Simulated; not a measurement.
Level of theory: DFT PBE, scalar-relativistic, plane waves, PAW. Settings: cutoff 420 eV, Γ-centred meshes spaced at most about 0.3 Å⁻¹, and about 0.25 Å⁻¹ or finer for metals (2π included), Gaussian smearing. No spin polarisation.

All energies are static (0 K, no zero-point motion).

Two forms of ScAl3As4 were relaxed alike.

A.

```yaml
crystal:
  lattice:
    - [6.11103, 0.00000, 0.00000]
    - [0.00000, 3.80325, 0.00000]
    - [-0.17722, 0.00000, 6.60931]
  atoms:
    - { symbol: Sc, position: [0.50000, 0.50000, 0.00000] }
    - { symbol: Al, position: [0.00000, 0.50000, 0.00000] }
    - { symbol: Al, position: [0.50000, 0.00000, 0.50000] }
    - { symbol: Al, position: [0.00000, 0.00000, 0.50000] }
    - { symbol: As, position: [0.74833, 0.50000, 0.65992] }
    - { symbol: As, position: [0.25167, 0.50000, 0.34009] }
    - { symbol: As, position: [0.22861, 0.00000, 0.82989] }
    - { symbol: As, position: [0.77139, 0.00000, 0.17011] }
```

B.

```yaml
crystal:
  lattice:
    - [5.83738, 0.00000, 0.00000]
    - [0.00000, 5.83738, 0.00000]
    - [0.00000, 0.00000, 5.83738]
  atoms:
    - { symbol: Sc, position: [0.00000, 0.00000, 0.00000] }
    - { symbol: Al, position: [0.50000, 0.50000, 0.00000] }
    - { symbol: Al, position: [0.50000, 0.00000, 0.50000] }
    - { symbol: Al, position: [0.00000, 0.50000, 0.50000] }
    - { symbol: As, position: [0.74127, 0.74127, 0.25873] }
    - { symbol: As, position: [0.74127, 0.25873, 0.74127] }
    - { symbol: As, position: [0.25873, 0.74127, 0.74127] }
    - { symbol: As, position: [0.25873, 0.25873, 0.25873] }
```

Question: Which form is favoured at zero pressure, and by what margin per atom?

Answer: B is lower, by 35 meV/atom. A has Sc and Al ordered on nickel arsenide sites, space group P2/m (No. 10), 19.2 Å³/atom and no gap on its mesh; B has Sc and Al ordered on zinc blende sites, space group P-43m (No. 215), 24.9 Å³/atom and a gap of 1.66 eV. Counting As atoms around Al and Sc (those within 1.25 times the shortest such distance or 1.15 times the sum of covalent radii, 1.27 where that leaves under three), A has Sc 6, Al 6 and B has Sc 4, Al 4. The lower one is the more open, so pressure narrows the difference. Both come from invented guesses. The lowest form computed isn't among them: it has space group P3m1 (No. 156), 23.3 Å³/atom and lies 54 meV/atom below the best shown.

Kohn–Sham gaps at this level usually fall short of measured ones. Cells relaxed within their symmetry can be saddle points. Some structure types and database cells were kept out of the candidates from the start, so a known form may be missing.
